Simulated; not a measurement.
# Competing defect configurations in diamond Si, charge +2

Calculated with an electronic-structure code (density functional theory, PAW, plane waves); no spin–orbit coupling unless a column names it. Supercell Si65, charge +2, a = 10.866 Å, b = 10.866 Å, c = 10.866 Å, α = 90.00°, β = 90.00°, γ = 90.00°, the single k point (¼, ¼, ¼) without its symmetry partners. All starts hold the same atoms, so total energies compare directly. Each was relaxed with PBEsol in a fixed cell.

Starts (places in fractions of the cell):
- start 1: an added Si started as a split pair with a Si atom at (0.500, 0.500, 0.500)
- start 2: Si started in the widest void at (0.375, 0.375, 0.375)

**Question.** Which start is likely to end lowest, and by about how much?

**Answer.** All starts ended in one structure, by their energies and neighbours.

```csv
start,PBEsol energy above the lowest (eV),moment (μB; PBEsol),nearest atoms at the end (Å)
start 1,0.00,0 (no spin),"Si 2.35, Si 2.42, Si 2.42, Si 2.42"
start 2,0.00,0 (no spin),"Si 2.45, Si 2.45, Si 2.46, Si 2.49"
```

In start 1 an atom moved over 1.2 Å, so the end is another structure than the start's name says. All ends ran without spin; a pair of light atoms that share a site can have a triplet below.

Nearest atoms count from the first placed atom, else from the first vacant site. Each end is a point of small forces, not tested as a minimum, and a lower structure may exist that no start reached.

Run times: of two of the runs behind this (inputs of 65 atoms), the shorter took 34 s of wall time and the longer 38 s, on 7 threads (processor not recorded). Among them: PBEsol relaxation, 38 s. The program was a development build.
